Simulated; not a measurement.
A plane-wave DFT run (scalar-relativistic PAW potentials unless the input names others): input and command.

```yaml
crystal:
  lattice:
    - [5.6201616021, 0.0, 0.0]
    - [-2.810080801, 4.8672027208, 0.0]
    - [0.0, 0.0, 4.5337581838]
  atoms:
    - { symbol: Mo, position: [0.8315726738, 0.6631453477, 0.25] }
    - { symbol: Mo, position: [0.1684273262, 0.8315726738, 0.75] }
    - { symbol: Mo, position: [0.3368546523, 0.1684273262, 0.25] }
    - { symbol: Mo, position: [0.1684273262, 0.3368546523, 0.75] }
    - { symbol: Mo, position: [0.8315726738, 0.1684273262, 0.25] }
    - { symbol: Mo, position: [0.6631453477, 0.8315726738, 0.75] }
    - { symbol: Os, position: [0.3333333333, 0.6666666667, 0.25] }
    - { symbol: Os, position: [0.6666666667, 0.3333333333, 0.75] }
basis:
  ecutwfc: 420
kpoints:
  mp_grid: { grid: [1, 1, 1] }
hamiltonian:
  xc: pbe
scf:
  occupations: { method: gaussian, width: 0.1 }
  max_iter: 100
output:
  forces: true
  eigenvalues: true
  stress: true
```

```bash
dft run input.yaml --threads 1 --pin off --max-ram 2560MiB --backend cpu --events-out ev --progress --plain --runs-dir out
```

Abridged log:
```
Pseudopotentials: kind: paw
Pseudopotential: Mo, paw, valence charge 14, recommended cutoff 420 eV (normal)
Pseudopotential: Os, paw, valence charge 16, recommended cutoff 420 eV (normal)
Functional definition: PBE
Crystal: 8 atoms, lattice volume = 124.019 Å³
Basis set: ecut = 420 eV, 2415 PW (Γ), exchange–correlation on 80×80×64 points (8 copies of the dense FFT grid, shifted against one another)
Bands: 70, of which v1, the nominal top of the filled ones, is band 58 counted from 1 (57 counted from 0)
Symmetry: 24 space group operations
Space group: P63/mmc (ITA 194), of the structure as read, at distance tolerance 5.0e-5 Å
k-points: 1
Initial density: superposition of atomic densities (neutral atoms: chi_scale 0, normalization atom), corrected by the library's trained network
Initial wavefunctions: pseudopotential atomic-orbital guess
Functional: x = pbe(κ = 0.804, μ = 0.21951497), c = pbe(β = 0.06672455)
SCF iter   1: F=—  HF=-52504.301905 eV  |F-HF|=—  |Δ(HF+E_count)|=         —  Δρ=2.67e-2  dr2=7.51e-1  ethr=1.77e-3  ⟨swp⟩=5.0  Hψ=219  notcnv=0
SCF iter   2: F=—  HF=-52504.145481 eV  |F-HF|=—  |Δ(HF+E_count)|=   1.56e-1  Δρ=1.54e-2  dr2=2.65e-1  ethr=6.48e-4  ⟨swp⟩=2.0  Hψ=83  notcnv=0  defer=2
SCF iter   3: F=—  HF=-52504.067655 eV  |F-HF|=—  |Δ(HF+E_count)|=   7.78e-2  Δρ=2.17e-3  dr2=6.66e-3  ethr=2.28e-4  ⟨swp⟩=2.0  Hψ=101  notcnv=0  defer=2
SCF iter   4: F=—  HF=-52504.066274 eV  |F-HF|=—  |Δ(HF+E_count)|=   1.38e-3  Δρ=3.79e-4  dr2=1.22e-4  ethr=5.75e-6  ⟨swp⟩=2.0  Hψ=92  notcnv=0
automatic band count: iteration 4 solves 67 bands in place of 70: the levels show a gap, and the empty bands left out lie too high to hold charge; the band table lists the bands solved (type scf.n_extra_bands for more)
SCF iter   5: F=—  HF=-52504.066260 eV  |F-HF|=—  |Δ(HF+E_count)|=   1.41e-5  Δρ=7.75e-5  dr2=6.96e-6  ethr=1.05e-7  ⟨swp⟩=3.0  Hψ=142  notcnv=0
SCF iter   6: F=—  HF=-52504.066351 eV  |F-HF|=—  |Δ(HF+E_count)|=   9.13e-5  Δρ=1.56e-5  dr2=2.53e-7  ethr=6.00e-9  ⟨swp⟩=2.0  Hψ=91  notcnv=0
SCF iter   7: F=-52504.066351 eV  HF=-52504.066351 eV  |F-HF|=3.25e-9  |Δ(HF+E_count)|=   2.33e-8  Δρ=3.46e-6  dr2=1.21e-8  ethr=8.62e-11  ⟨swp⟩=6.0  Hψ=234  notcnv=0
SCF 1 converged in 7 iterations: F = -52504.066351 eV  dr2 = 1.21e-8
SCF converged after 7 iterations
Free energy (F): -52504.066351 eV
Harris-Foulkes:  -52504.066351 eV  (|F-HF|=3.25e-9)
Internal energy: -52504.065613 eV  (E = F + TS)
E sigma→0 (E₀):  -52504.065982 eV
Entropy (-TS):   -0.000737 eV (-0.092 meV/atom)
Fermi energy:    21.221171 eV
--- Forces (eV/Å), atoms counted from 1 ---
  atom   1  Mo     0.00000000    -0.79429353     0.00000000
  atom   2  Mo     0.68787838    -0.39714677     0.00000000
  atom   3  Mo     0.68787838     0.39714677     0.00000000
  atom   4  Mo     0.00000000     0.79429353     0.00000000
  atom   5  Mo    -0.68787838     0.39714677     0.00000000
  atom   6  Mo    -0.68787838    -0.39714677     0.00000000
  atom   7  Os     0.00000000     0.00000000     0.00000000
  atom   8  Os     0.00000000     0.00000000     0.00000000
--- Stress (GPa, compression-positive) ---
      -18.225000       0.000000       0.000000
        0.000000     -18.225000       0.000000
        0.000000       0.000000      25.412665
  P = ⅓ Tr σ = -3.6791 GPa (-36.791 kbar)
```

Q: What is wrong with this input?

A: The fault is one k-point for a small cell (kpoints.mp_grid.grid: [12, 12, 8] → [1, 1, 1], the first being the value of the sound run). Setting it back cures it. The run converged all the same, with an energy at zero smearing 106 meV/atom below the reference's, pressure -3.68 GPa, largest force 0.794 eV/Å, gap on the mesh 0.49 eV, so convergence alone doesn't show that an input is right. A reference run on usual settings, whose relaxation ended at this geometry, converged, and the end of its own relaxation has pressure -0.01 GPa, largest force 0.000 eV/Å, no gap on the mesh.

It took 1.1 s on 1 thread of Intel(R) Xeon(R) Platinum 8375C CPU @ 2.90GHz (Ice Lake), with other jobs on the host, peak memory 0.37 GiB.